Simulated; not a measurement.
Method: DFT PBE, scalar-relativistic, plane waves, PAW. All cells share a 420 eV cutoff and Γ-centred k meshes spaced at most about 0.3 Å⁻¹ (about 0.25 or finer for metals, 2π included). No spin polarisation.

These are static total energies at zero pressure.

**Question.** Order these relaxed structures of Mg3ZrN2 by energy, lowest first, with the energy over the lowest of them.
A.

```cif
data_structure
_symmetry_space_group_name_H-M 'P-6m2'
_symmetry_Int_Tables_number 187
_cell_length_a 3.1827
_cell_length_b 3.1827
_cell_length_c 10.4957
_cell_angle_alpha 90.000
_cell_angle_beta 90.000
_cell_angle_gamma 120.000
_cell_volume 92.07
loop_
_atom_site_label
_atom_site_type_symbol
_atom_site_symmetry_multiplicity
_atom_site_Wyckoff_symbol
_atom_site_fract_x
_atom_site_fract_y
_atom_site_fract_z
_atom_site_occupancy
Mg1 Mg 2 h 0.33333 0.66667 0.75968 1
Mg2 Mg 1 b 0.00000 0.00000 0.50000 1
Zr1 Zr 1 a 0.00000 0.00000 0.00000 1
N1 N 2 i 0.66667 0.33333 0.86889 1
```

B.

```cif
data_structure
_symmetry_space_group_name_H-M 'R-3m:H'
_symmetry_Int_Tables_number 166
_cell_length_a 3.2099
_cell_length_b 3.2099
_cell_length_c 30.8605
_cell_angle_alpha 90.000
_cell_angle_beta 90.000
_cell_angle_gamma 120.000
_cell_volume 275.36
loop_
_atom_site_label
_atom_site_type_symbol
_atom_site_symmetry_multiplicity
_atom_site_Wyckoff_symbol
_atom_site_fract_x
_atom_site_fract_y
_atom_site_fract_z
_atom_site_occupancy
Mg1 Mg 6 c 0.66667 0.33333 0.08172 1
Mg2 Mg 3 b 0.33333 0.66667 0.16667 1
Zr1 Zr 3 a 0.00000 0.00000 0.00000 1
N1 N 6 c 0.33333 0.66667 0.29129 1
```

**Answer.** B (0 meV/atom), A (68 meV/atom). Forms: B R-3m; A P-6m2. Counting N atoms around Mg and Zr (those within 1.25 times the shortest such distance or 1.15 times the sum of covalent radii, 1.27 where that leaves under three; a plus sign parts nearer from farther groups; the shortest distance is added where it exceeds 1.18 times the sum of covalent radii; a slash parts the counts of unlike sites): B has Mg 2 from 3.8 Å/3, Zr 6; A has Mg 3/6+6 from 4.3 Å, Zr 6. Both come from invented guesses.

Cells relaxed within their symmetry can be saddle points. Some types were kept out of the candidates beforehand, so the set may lack a known form.
